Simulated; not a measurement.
# A Cl vacancy in rocksalt NaCl, 63 atoms, charge −1

All numbers come from an electronic-structure code (PAW, plane waves, no spin–orbit coupling) at the single k point (¼, ¼, ¼) without its symmetry partners. The atoms were relaxed with PBEsol in a fixed cell; other functionals are single points on those atoms unless said otherwise. The valence top and gap of the host come from its small cell on a dense mesh, with the band extrema sought between the mesh points, lined up by the mean potential, PBEsol gap 5.01 eV, HSE06 gap 6.57 eV. The charge correction uses an assumed dielectric constant of 5.9.

Cell: a = 11.200 Å, b = 11.200 Å, c = 11.200 Å, α = 90.00°, β = 90.00°, γ = 90.00°.

Nearest atoms after relaxation, from the placed atom (for vacancies from the middle of the vacant sites): Na at 2.61 Å, Na at 2.61 Å, Na at 2.62 Å, Na at 2.62 Å, Na at 2.62 Å, Na at 2.62 Å.

Chemical potentials μ are those of reference phases of the elements at zero temperature by the same functional (the usual solids, diamond for C, grey Sn, and the molecules H2, N2, O2, F2, Cl2, Br2 and S8).

| functional | E(defect) − E(host) − Σ nμ + q·E_VBM (eV) | monopole (eV) | alignment (eV) | formation energy at E_F = VBM (eV) | moment (μB) | wall time, shared host |
| --- | --- | --- | --- | --- | --- | --- |
| PBEsol | 9.04 | 0.31 | 0.09 | 9.44 | 0 (no spin) | 4 s on NVIDIA GB300 (relaxation) |
| HSE06 | 10.37 | 0.31 | 0.11 | 10.79 | 0 (no spin) | 24 s on NVIDIA GB300 |

(1) How does the monopole term follow by hand for this cubic cell?

HSE06 one-electron levels near the gap (the ten most localised at most), from the host's valence top, not corrected for the charge's images:

| level (eV) | spin | filling | atoms sharing it | element of the atom with most weight |
| --- | --- | --- | --- | --- |
| 5.38 | both | 2.00 | 9.5 | Na |

All elements are taken at their own reference at once; growth conditions shift these energies, within the limits that competing phases set.

One k point and a cell of this size can leave errors of several tenths of an eV in such numbers.

## Answers

(1) q²·α·e²/(4πε₀)/(2εL) with the Madelung constant α = 2.837 and e²/4πε₀ = 14.40 eV·Å: 1 × 2.837 × 14.40 / (2 × 5.9 × 11.200) = 0.31 eV.
